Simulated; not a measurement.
The system is LiP.

```xyz
2
Lattice="1.7476 1.0090 3.0696 -1.7476 1.0090 3.0696 0.0000 -2.0179 3.0696" Properties=species:S:1:pos:R:3 pbc="T T T"
Li    0.0000    0.0000    0.0716
P     0.0000    0.0000    4.3394
```

The cell was built by a generator and needn't be a form met in nature.

- Program: an electronic-structure code
- Task: single point
- Functional: PBE
- Potentials or basis: all-electron LAPW, scalar-relativistic
- Cutoff: 174 eV (chosen from the basis error)
- Basis error allowed: 0.001 eV/atom
- k mesh: 9 × 9 × 9
- Occupations: fermi-dirac, width 0.05 eV
- Spin: no spin polarisation

On this cell: pressure 0.5 GPa; largest force 1.234 eV/Å; band gap on the k mesh none (metal or under the smearing width).

The same run follows on a disturbed copy (atoms moved at random, drawn with an rms of 0.05 Å):

```
Li P
1.0
     1.74756    1.00895    3.06963
    -1.74756    1.00895    3.06963
     0.00000   -2.01791    3.06963
Li P
1 1
Direct
  0.01853 0.01422 0.00914
  0.44673 0.48233 0.45626
```

Problem. What changes?

Solution. The energy (extrapolated to zero smearing) moves by +109.7 meV/atom; pressure 2.7 GPa; largest force 1.681 eV/Å; band gap on the k mesh none (metal or under the smearing width).

Forces in eV/Å, atoms in the order of the input:
```
Li  -0.339  0.039 -1.646
P    0.339 -0.039  1.646
```

Stress tensor (GPa, compression positive):
```
 4.27 -2.10  1.19
-2.10  4.15 -0.21
 1.19 -0.21 -0.36
```

Caveats: forces of over 1 eV/Å show positions far from the minimum, so gaps and moduli don't describe the material at rest (some runs).

Timing: of two timed runs behind this (PBE single point; inputs of 2 atoms), the shorter took 7.3 s of wall time and the longer 35 s, on one thread of Arm Neoverse V2. Launch command: `dft run input.yaml --threads 1 --pin off --max-ram 3072MiB --backend cpu --events-out ev --progress --plain --runs-dir out`. The hosts were shared, and the program was a development build.
